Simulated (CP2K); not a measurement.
# ZnHgTe2 at PBE/SZV: moving one setting at a time

Which settings matter? One reference run, then one change at a time; some changes are unwise on purpose.

Program: CP2K 2026.2. Level of theory: PBE/SZV, atoms fixed, no spin polarisation. These are calculated values, not measurements.

### 1 The starting structure

The structure is trigonal, space group R3m (No. 160). The conventional cell has a = 4.480 Å, b = 4.480 Å, c = 22.034 Å, α = 90.00°, β = 90.00°, γ = 120.00°. Around Zn (site symmetry 3m) lie 4 Te at 2.64 to 2.71 Å. Hg (site symmetry 3m) has 4 Te at 2.81 to 2.82 Å as nearest neighbours. Te (site symmetry 3m) is surrounded by 3 Zn at 2.71 Å and 1 Hg at 2.82 Å. Around Te (site symmetry 3m) lie 1 Zn at 2.64 Å and 3 Hg at 2.81 Å.

Coordinates:

```
Zn Hg Te
1.0
     7.78701    0.00000    0.00000
     6.49810    4.29094    0.00000
     6.49810    1.95189    3.82129
Zn Hg Te
1 1 2
Direct
  0.00089 0.00089 0.00089
  0.49800 0.49800 0.49800
  0.37014 0.37014 0.37014
  0.88097 0.88097 0.88097
```

The structure type (ordered alloy on zincblende lattice) is imposed and need not be the compound's stable one.

### 2 The reference run

A small atomic basis brings errors of its own in gap and pressure, and the grid adds noise to the pressure.

Contents of run.inp:

```
&GLOBAL
 PROJECT run
 RUN_TYPE ENERGY_FORCE
 PRINT_LEVEL LOW
&END GLOBAL
&FORCE_EVAL
 METHOD QS
 STRESS_TENSOR ANALYTICAL
 &DFT
  BASIS_SET_FILE_NAME BASIS_MOLOPT
  POTENTIAL_FILE_NAME GTH_POTENTIALS
  &QS
   EXTRAPOLATION USE_GUESS
  &END QS
  &MGRID
   CUTOFF 500
   REL_CUTOFF 50
  &END MGRID
  &XC
   &XC_FUNCTIONAL PBE
   &END XC_FUNCTIONAL
  &END XC
  &KPOINTS
   SCHEME MONKHORST-PACK 5 5 5
   SYMMETRY F
   FULL_GRID F
  &END KPOINTS
  &SCF
   ADDED_MOS 10
   EPS_SCF 1e-6
   MAX_SCF 80
   &DIAGONALIZATION
   &END DIAGONALIZATION
   &MIXING
    METHOD BROYDEN_MIXING
    ALPHA 0.3
   &END MIXING
   &SMEAR
    METHOD FERMI_DIRAC
    ELECTRONIC_TEMPERATURE [K] 232
   &END SMEAR
   &PRINT
    &ITERATION_INFO
    &END ITERATION_INFO
   &END PRINT
  &END SCF
  &PRINT
   &BAND_STRUCTURE
    FILE_NAME bands.bs
    ADDED_MOS 6
    &KPOINT_SET
     UNITS B_VECTOR
     SPECIAL_POINT 0.00000000 0.00000000 0.00000000
     NPOINTS 0
    &END KPOINT_SET
    &KPOINT_SET
     UNITS B_VECTOR
     SPECIAL_POINT -0.50000000 -0.50000000 -0.50000000
     NPOINTS 0
    &END KPOINT_SET
    &KPOINT_SET
     UNITS B_VECTOR
     SPECIAL_POINT -0.50000000 -0.18733891 -0.81266109
     NPOINTS 0
    &END KPOINT_SET
    &KPOINT_SET
     UNITS B_VECTOR
     SPECIAL_POINT -0.18733891 0.18733891 -0.50000000
     NPOINTS 0
    &END KPOINT_SET
    &KPOINT_SET
     UNITS B_VECTOR
     SPECIAL_POINT 0.00000000 0.00000000 -0.50000000
     NPOINTS 0
    &END KPOINT_SET
    &KPOINT_SET
     UNITS B_VECTOR
     SPECIAL_POINT 0.00000000 0.34366946 -0.34366946
     NPOINTS 0
    &END KPOINT_SET
    &KPOINT_SET
     UNITS B_VECTOR
     SPECIAL_POINT -0.34366946 0.00000000 -0.65633054
     NPOINTS 0
    &END KPOINT_SET
    &KPOINT_SET
     UNITS B_VECTOR
     SPECIAL_POINT -0.50000000 0.00000000 -0.50000000
     NPOINTS 0
    &END KPOINT_SET
   &END BAND_STRUCTURE
  &END PRINT
 &END DFT
 &SUBSYS
  &CELL
   A 7.78700595 0.00000000 0.00000000
   B 6.49809946 4.29093988 0.00000000
   C 6.49809946 1.95188998 3.82129435
  &END CELL
  &COORD
   SCALED
   Zn 1.00089107 0.00089107 0.00089107
   Hg 0.49799796 0.49799796 0.49799796
   Te 0.37014342 0.37014342 0.37014342
   Te 0.88096754 0.88096754 0.88096754
  &END COORD
  &KIND Zn
   BASIS_SET SZV-MOLOPT-SR-GTH
   POTENTIAL GTH-PBE
  &END KIND
  &KIND Hg
   BASIS_SET SZV-MOLOPT-SR-GTH
   POTENTIAL GTH-PBE
  &END KIND
  &KIND Te
   BASIS_SET SZV-MOLOPT-SR-GTH
   POTENTIAL GTH-PBE
  &END KIND
 &END SUBSYS
 &PRINT
  &STRESS_TENSOR
  &END STRESS_TENSOR
  &FORCES
  &END FORCES
 &END PRINT
&END FORCE_EVAL
```

Run with:

```bash
cp2k.psmp -i run.inp
```

Output (excerpt; [...] marks lines left out):

```text
[...]
 CP2K| version string:                                       CP2K version 2026.2
[...]
                             - Atoms:                                          4
[...]
                             - Spherical basis functions:                     26
[...]
 Number of electrons:                                                         36
[...]
     1 NoMix/Diag. 0.30E+00    1.3     1.43993120      -118.0521659182 -1.18E+02
[...]
    13 Broy./Diag. 0.30E+00    2.1     0.00000082      -117.9745806861  6.30E-06
  *** SCF run converged in    13 steps ***
[...]
  Overlap energy of the core charge distribution:               0.00000000533275
  Self energy of the core charge distribution:               -186.23952073305074
  Core Hamiltonian energy:                                     55.15723890979832
  Hartree energy:                                              31.81211246063109
  Exchange-correlation energy:                                -18.70441132430647
  Electronic entropic energy:                                  -0.00000000448728
  Fermi energy:                                                 0.14966291749927
  Total energy:                                              -117.97458068608240
  Total energy (extrapolated to T->0):                       -117.97458068383877
[...]
 ENERGY| Total FORCE_EVAL ( QS ) energy [hartree]           -117.974577176980432
 FORCES| Atomic forces [hartree/bohr]
 FORCES|   Atom     x               y               z               |f|
 FORCES|      1  2.86998236E-03  8.63085320E-04  5.27101490E-04   3.04295104E-03
 FORCES|      2 -6.95611183E-04 -2.09793636E-04 -1.26604530E-04   7.37507284E-04
 FORCES|      3 -2.26543913E-03 -6.79646622E-04 -4.17076682E-04   2.40168419E-03
 FORCES|      4  1.50131373E-03  4.49962525E-04  2.75873889E-04   1.59138794E-03
 FORCES| Sum     1.41024578E-03  4.23607587E-04  2.59294168E-04
 FORCES| Total atomic force                                       1.49514883E-03
 STRESS| Analytical stress tensor [bar]
 STRESS|                        x                   y                   z
 STRESS|      x        4.41540952052E+04   1.28747998631E+03   7.90228796974E+02
 STRESS|      y        1.28747998631E+03   4.02543826849E+04   2.39638790080E+02
 STRESS|      z        7.90228796974E+02   2.39638790080E+02   4.00116807961E+04
 STRESS| 1/3 Trace                                             4.14733862287E+04
 STRESS| Determinant                                           7.10230863457E+13
[...]
```

Run time: 31 s. Hardware: 2 threads of Arm Neoverse N1, shared host; peak memory 0.83 GiB.

Gap 0.46 eV; pressure 4.1 GPa.

### 3 Change: KPOINTS = 4x4x4

run.inp, as its differences from that of step 2:

```diff
@@ -23,3 +23,3 @@
   &KPOINTS
-   SCHEME MONKHORST-PACK 5 5 5
+   SCHEME MONKHORST-PACK 4 4 4
    SYMMETRY F
```

Run with:

```bash
cp2k.psmp -i run.inp
```

Output (excerpt; [...] marks lines left out):

```text
[...]
 CP2K| version string:                                       CP2K version 2026.2
[...]
                             - Atoms:                                          4
[...]
                             - Spherical basis functions:                     26
[...]
 Number of electrons:                                                         36
[...]
     1 NoMix/Diag. 0.30E+00    1.2     1.44415149      -118.0521659182 -1.18E+02
[...]
    13 Broy./Diag. 0.30E+00    2.0     0.00000078      -117.9730464483  5.97E-06
  *** SCF run converged in    13 steps ***
[...]
  Overlap energy of the core charge distribution:               0.00000000533275
  Self energy of the core charge distribution:               -186.23952073305074
  Core Hamiltonian energy:                                     55.16206234976804
  Hartree energy:                                              31.80979169484820
  Exchange-correlation energy:                                -18.70537976522899
  Electronic entropic energy:                                  -0.00000000000034
  Fermi energy:                                                 0.15959448086679
  Total energy:                                              -117.97304644833108
  Total energy (extrapolated to T->0):                       -117.97304644833090
[...]
 ENERGY| Total FORCE_EVAL ( QS ) energy [hartree]           -117.973043165932950
 FORCES| Atomic forces [hartree/bohr]
 FORCES|   Atom     x               y               z               |f|
 FORCES|      1  2.63092982E-03  7.91275380E-04  4.83172496E-04   2.78950965E-03
 FORCES|      2 -9.90379208E-04 -2.98352219E-04 -1.80788439E-04   1.05002356E-03
 FORCES|      3 -2.09601196E-03 -6.28747269E-04 -3.85951804E-04   2.22205942E-03
 FORCES|      4  1.86661580E-03  5.59704690E-04  3.43029011E-04   1.97868461E-03
 FORCES| Sum     1.41115445E-03  4.23880583E-04  2.59461264E-04
 FORCES| Total atomic force                                       1.49611222E-03
[...]
```

It took 30 s on 2 threads of Arm Neoverse N1, shared host; peak memory 0.83 GiB.

Against the reference run the gap moves by -0.01 eV and the energy by +10.4 meV/atom.

### 4 Change: KPOINTS = 2x2x2

run.inp, as its differences from that of step 3:

```diff
@@ -23,3 +23,3 @@
   &KPOINTS
-   SCHEME MONKHORST-PACK 4 4 4
+   SCHEME MONKHORST-PACK 2 2 2
    SYMMETRY F
```

Run with:

```bash
cp2k.psmp -i run.inp
```

Output (excerpt; [...] marks lines left out):

```text
[...]
 CP2K| version string:                                       CP2K version 2026.2
[...]
                             - Atoms:                                          4
[...]
                             - Spherical basis functions:                     26
[...]
 Number of electrons:                                                         36
[...]
     1 NoMix/Diag. 0.30E+00    1.2     2.01044445      -118.0521659182 -1.18E+02
[...]
    12 Broy./Diag. 0.30E+00    2.0     0.00000059      -117.9305761588 -2.00E-06
  *** SCF run converged in    12 steps ***
[...]
  Overlap energy of the core charge distribution:               0.00000000533275
  Self energy of the core charge distribution:               -186.23952073305074
  Core Hamiltonian energy:                                     55.24527580042122
  Hartree energy:                                              31.78330151754013
  Exchange-correlation energy:                                -18.71963274908184
  Electronic entropic energy:                                  -0.00000000000000
  Fermi energy:                                                 0.16446116652133
  Total energy:                                              -117.93057615883848
  Total energy (extrapolated to T->0):                       -117.93057615883848
[...]
 ENERGY| Total FORCE_EVAL ( QS ) energy [hartree]           -117.930570098111986
 FORCES| Atomic forces [hartree/bohr]
 FORCES|   Atom     x               y               z               |f|
 FORCES|      1 -3.63139422E-03 -1.08980380E-03 -6.67855108E-04   3.84976970E-03
 FORCES|      2 -8.83558411E-03 -2.65512630E-03 -1.62307011E-03   9.36758234E-03
 FORCES|      3  2.75837879E-04  8.38044806E-05  4.96489922E-05   2.92531620E-04
 FORCES|      4  1.36235337E-02  4.09138583E-03  2.50464262E-03   1.44434533E-02
 FORCES| Sum     1.43239322E-03  4.30260205E-04  2.63366395E-04
 FORCES| Total atomic force                                       1.51862966E-03
[...]
```

Wall time 27 s (2 threads of Arm Neoverse N1, shared host); peak memory 0.83 GiB.

Against the reference run the gap moves by -0.11 eV and the energy by +299.4 meV/atom.

### 5 Change: EPS_SCF = 1e-9

run.inp, as its differences from that of step 4:

```diff
@@ -23,3 +23,3 @@
   &KPOINTS
-   SCHEME MONKHORST-PACK 2 2 2
+   SCHEME MONKHORST-PACK 5 5 5
    SYMMETRY F
@@ -29,3 +29,3 @@
    ADDED_MOS 10
-   EPS_SCF 1e-6
+   EPS_SCF 1e-9
    MAX_SCF 80
```

Run with:

```bash
cp2k.psmp -i run.inp
```

Output (excerpt; [...] marks lines left out):

```text
[...]
 CP2K| version string:                                       CP2K version 2026.2
[...]
                             - Atoms:                                          4
[...]
                             - Spherical basis functions:                     26
[...]
 Number of electrons:                                                         36
[...]
     1 NoMix/Diag. 0.30E+00    1.3     1.43993120      -118.0521659182 -1.18E+02
[...]
    24 Broy./Diag. 0.30E+00    2.1     5.5058E-10      -117.9745771775  9.19E-10
  *** SCF run converged in    24 steps ***
[...]
  Overlap energy of the core charge distribution:               0.00000000533275
  Self energy of the core charge distribution:               -186.23952073305074
  Core Hamiltonian energy:                                     55.15724008438047
  Hartree energy:                                              31.81211450847880
  Exchange-correlation energy:                                -18.70441103812049
  Electronic entropic energy:                                  -0.00000000448742
  Fermi energy:                                                 0.14966283834133
  Total energy:                                              -117.97457717746661
  Total energy (extrapolated to T->0):                       -117.97457717522290
[...]
 ENERGY| Total FORCE_EVAL ( QS ) energy [hartree]           -117.974577176980560
 FORCES| Atomic forces [hartree/bohr]
 FORCES|   Atom     x               y               z               |f|
 FORCES|      1  2.86996529E-03  8.63080192E-04  5.27098351E-04   3.04293294E-03
 FORCES|      2 -6.95600750E-04 -2.09790502E-04 -1.26602612E-04   7.37496224E-04
 FORCES|      3 -2.26542255E-03 -6.79641643E-04 -4.17073634E-04   2.40166661E-03
 FORCES|      4  1.50130374E-03  4.49959527E-04  2.75872054E-04   1.59137736E-03
 FORCES| Sum     1.41024573E-03  4.23607573E-04  2.59294159E-04
 FORCES| Total atomic force                                       1.49514878E-03
[...]
```

Run time: 54 s. Hardware: 2 threads of Arm Neoverse N1, shared host; peak memory 0.83 GiB.

Against the reference run the gap moves by 0.00 eV and the energy by 0.0 meV/atom.

### 6 Change: XC_FUNCTIONAL = BLYP

run.inp, as its differences from that of step 5:

```diff
@@ -19,3 +19,3 @@
   &XC
-   &XC_FUNCTIONAL PBE
+   &XC_FUNCTIONAL BLYP
    &END XC_FUNCTIONAL
@@ -29,3 +29,3 @@
    ADDED_MOS 10
-   EPS_SCF 1e-9
+   EPS_SCF 1e-6
    MAX_SCF 80
```

Run with:

```bash
cp2k.psmp -i run.inp
```

Output (excerpt; [...] marks lines left out):

```text
[...]
 CP2K| version string:                                       CP2K version 2026.2
[...]
                             - Atoms:                                          4
[...]
                             - Spherical basis functions:                     26
[...]
 Number of electrons:                                                         36
[...]
     1 NoMix/Diag. 0.30E+00    1.2     1.44364369      -117.9109327853 -1.18E+02
[...]
    12 Broy./Diag. 0.30E+00    2.0     0.00000049      -117.8224420080 -8.80E-07
  *** SCF run converged in    12 steps ***
[...]
  Overlap energy of the core charge distribution:               0.00000000533275
  Self energy of the core charge distribution:               -186.23952073305074
  Core Hamiltonian energy:                                     55.21030769369134
  Hartree energy:                                              31.76934243093612
  Exchange-correlation energy:                                -18.56257139742261
  Electronic entropic energy:                                  -0.00000000744179
  Fermi energy:                                                 0.15936959369668
  Total energy:                                              -117.82244200795465
  Total energy (extrapolated to T->0):                       -117.82244200423375
[...]
 ENERGY| Total FORCE_EVAL ( QS ) energy [hartree]           -117.822435159890546
 FORCES| Atomic forces [hartree/bohr]
 FORCES|   Atom     x               y               z               |f|
 FORCES|      1 -8.59363803E-04 -2.57117673E-04 -1.58597981E-04   9.10916551E-04
 FORCES|      2 -1.27242952E-03 -3.83067312E-04 -2.32648891E-04   1.34905262E-03
 FORCES|      3 -3.39753962E-03 -1.01969774E-03 -6.25233275E-04   3.60194053E-03
 FORCES|      4  3.04067929E-03  9.12344263E-04  5.58904950E-04   3.22342634E-03
 FORCES| Sum    -2.48865365E-03 -7.47538465E-04 -4.57575196E-04
 FORCES| Total atomic force                                       2.63848173E-03
[...]
```

Run time: 27 s. Hardware: 2 threads of Arm Neoverse N1, shared host; peak memory 0.84 GiB.

Totals of another method or basis aren't compared here.

### 7 Change: ELECTRONIC_TEMPERATURE = 50

run.inp, as its differences from that of step 6:

```diff
@@ -19,3 +19,3 @@
   &XC
-   &XC_FUNCTIONAL BLYP
+   &XC_FUNCTIONAL PBE
    &END XC_FUNCTIONAL
@@ -39,3 +39,3 @@
     METHOD FERMI_DIRAC
-    ELECTRONIC_TEMPERATURE [K] 232
+    ELECTRONIC_TEMPERATURE [K] 50
    &END SMEAR
```

Run with:

```bash
cp2k.psmp -i run.inp
```

Output (excerpt; [...] marks lines left out):

```text
[...]
 CP2K| version string:                                       CP2K version 2026.2
[...]
                             - Atoms:                                          4
[...]
                             - Spherical basis functions:                     26
[...]
 Number of electrons:                                                         36
[...]
     1 NoMix/Diag. 0.30E+00    1.3     1.43993120      -118.0521659182 -1.18E+02
[...]
    13 Broy./Diag. 0.30E+00    2.1     0.00000082      -117.9745806860  6.30E-06
  *** SCF run converged in    13 steps ***
[...]
  Overlap energy of the core charge distribution:               0.00000000533275
  Self energy of the core charge distribution:               -186.23952073305074
  Core Hamiltonian energy:                                     55.15723893447610
  Hartree energy:                                              31.81211243936099
  Exchange-correlation energy:                                -18.70441133213739
  Electronic entropic energy:                                  -0.00000000000000
  Fermi energy:                                                 0.14956244695679
  Total energy:                                              -117.97458068601826
  Total energy (extrapolated to T->0):                       -117.97458068601826
[...]
 ENERGY| Total FORCE_EVAL ( QS ) energy [hartree]           -117.974577176619874
 FORCES| Atomic forces [hartree/bohr]
 FORCES|   Atom     x               y               z               |f|
 FORCES|      1  2.86998033E-03  8.63084708E-04  5.27101115E-04   3.04294888E-03
 FORCES|      2 -6.95607825E-04 -2.09792626E-04 -1.26603913E-04   7.37503724E-04
 FORCES|      3 -2.26543913E-03 -6.79646622E-04 -4.17076682E-04   2.40168419E-03
 FORCES|      4  1.50131243E-03  4.49962132E-04  2.75873650E-04   1.59138656E-03
 FORCES| Sum     1.41024580E-03  4.23607592E-04  2.59294171E-04
 FORCES| Total atomic force                                       1.49514885E-03
[...]
```

Wall time 31 s (2 threads of Arm Neoverse N1, shared host); peak memory 0.83 GiB.

Against the reference run the gap moves by 0.00 eV and the energy by 0.0 meV/atom.

### 8 Change: REL_CUTOFF = 10

run.inp, as its differences from that of step 7:

```diff
@@ -16,3 +16,3 @@
    CUTOFF 500
-   REL_CUTOFF 50
+   REL_CUTOFF 10
   &END MGRID
@@ -39,3 +39,3 @@
     METHOD FERMI_DIRAC
-    ELECTRONIC_TEMPERATURE [K] 50
+    ELECTRONIC_TEMPERATURE [K] 232
    &END SMEAR
```

Run with:

```bash
cp2k.psmp -i run.inp
```

Output (excerpt; [...] marks lines left out):

```text
[...]
 CP2K| version string:                                       CP2K version 2026.2
[...]
                             - Atoms:                                          4
[...]
                             - Spherical basis functions:                     26
[...]
 Number of electrons:                                                         36
[...]
     1 NoMix/Diag. 0.30E+00    1.2     1.43154643      -118.1577878823 -1.18E+02
[...]
    12 Broy./Diag. 0.30E+00    1.7     0.00000058      -118.0825144272  2.22E-06
  *** SCF run converged in    12 steps ***
[...]
  Overlap energy of the core charge distribution:               0.00000000533275
  Self energy of the core charge distribution:               -186.23952073305074
  Core Hamiltonian energy:                                     55.15541615078079
  Hartree energy:                                              31.81325258273268
  Exchange-correlation energy:                                -18.81166242068644
  Electronic entropic energy:                                  -0.00000001235537
  Fermi energy:                                                 0.14938783123441
  Total energy:                                              -118.08251442724587
  Total energy (extrapolated to T->0):                       -118.08251442106818
[...]
 ENERGY| Total FORCE_EVAL ( QS ) energy [hartree]           -118.082507309596139
 FORCES| Atomic forces [hartree/bohr]
 FORCES|   Atom     x               y               z               |f|
 FORCES|      1 -5.67333503E-01 -1.70413839E-01 -1.04313104E-01   6.01489322E-01
 FORCES|      2  9.99469363E-02  3.00210745E-02  1.83779727E-02   1.05964168E-01
 FORCES|      3 -3.60957667E-03 -1.08340282E-03 -6.64198211E-04   3.82674335E-03
 FORCES|      4 -1.55985948E-03 -4.69539972E-04 -2.86961764E-04   1.65407873E-03
 FORCES| Sum    -4.72556003E-01 -1.41945708E-01 -8.68862912E-02
 FORCES| Total atomic force                                       5.01005975E-01
[...]
```

Run time: 24 s. Hardware: 2 threads of Arm Neoverse N1, shared host; peak memory 0.83 GiB.

Against the reference run the gap moves by -0.04 eV and the energy by -734.2 meV/atom. The forces reach 29.2 eV/Å, against 0.15 before, so the run is unsound even where the gap looks unmoved.

### 9 Results

| change | ends | gap (eV) | energy (meV/atom) | pressure (GPa) | time |
| --- | --- | --- | --- | --- | --- |
| none | converged | 0.46 | 0 | 4.1 | 31 s |
| KPOINTS = 4x4x4 | converged | -0.01 | +10.4 | +0.1 | 30 s |
| KPOINTS = 2x2x2 | converged | -0.11 | +299.4 | +1.9 | 27 s |
| EPS_SCF = 1e-9 | converged | 0.00 | 0.0 | 0.0 | 54 s |
| XC_FUNCTIONAL = BLYP | converged | -0.02 | – | +2.9 | 27 s |
| ELECTRONIC_TEMPERATURE = 50 | converged | 0.00 | 0.0 | 0.0 | 31 s |
| REL_CUTOFF = 10 | converged | -0.04 | -734.2 | +3.3 | 24 s |

The first row holds values, the others changes from it. Keys are the program's: temperature in eV (tblite) or K (CP2K), cutoffs in Ry, CUTOFP in Å. Among the numerical settings, REL_CUTOFF = 10 moves the energy most (-734.2 meV/atom). The changed runs test settings; they are no properties of the crystal.
